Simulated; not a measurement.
Method: DFT PBE, scalar-relativistic, plane waves, PAW. Settings: cutoff 420 eV, Γ-centred meshes spaced at most about 0.3 Å⁻¹, and about 0.25 Å⁻¹ or finer for metals (2π included), Gaussian smearing. No spin polarisation.

All energies are static (0 K, no zero-point motion).

Two relaxed structures of Si2Sn:

A.

```
CELL_PARAMETERS angstrom
3.66021 0.00000 0.00000
-1.83011 3.16984 0.00000
0.00000 0.00000 11.00476
ATOMIC_POSITIONS crystal
Si 0.66667 0.33333 0.08801
Si 0.66667 0.33333 0.81025
Si 0.33333 0.66667 0.18975
Si 0.33333 0.66667 0.91199
Sn 0.66667 0.33333 0.38085
Sn 0.33333 0.66667 0.61915
```

B.

```
CELL_PARAMETERS angstrom
4.14856 0.00000 0.00000
-2.07428 3.59276 0.00000
0.00000 0.00000 10.17381
ATOMIC_POSITIONS crystal
Si 0.33333 0.66667 0.53463
Si 0.66667 0.33333 0.23316
Si 0.33333 0.66667 0.76684
Si 0.66667 0.33333 0.46537
Sn 0.00000 0.00000 0.85969
Sn 0.00000 0.00000 0.14031
```

**Question.** Which form is favoured at zero pressure, and by what margin per atom?

**Answer.** B is lower, by 167 meV/atom. A has space group P-3m1 (No. 164), 21.3 Å³/atom and no gap on its mesh; B has Si and Sn ordered on diamond sites, space group P-3m1 (No. 164), 25.3 Å³/atom and no gap. Counting Si atoms around Sn (those within 1.25 times the shortest such distance or 1.15 times the sum of covalent radii; the shortest distance is added where it is long for a bond), A has Sn 4 from 3.0 Å and B has Sn 3. Even the lower one lies +0.13 eV/atom against the reference forms of the elements (uncorrected), so neither is stable at this level. Both come from invented guesses.

No dispersion correction is applied, so the spacing and binding between layers, chains or molecules are poorly described (P-3m1 at 21.3 Å³/atom), and this can change margins and order among such cells. The zero gap of P-3m1 at 25.3 Å³/atom may come from the functional, which often closes small gaps. Cells relaxed within their symmetry can be saddle points.
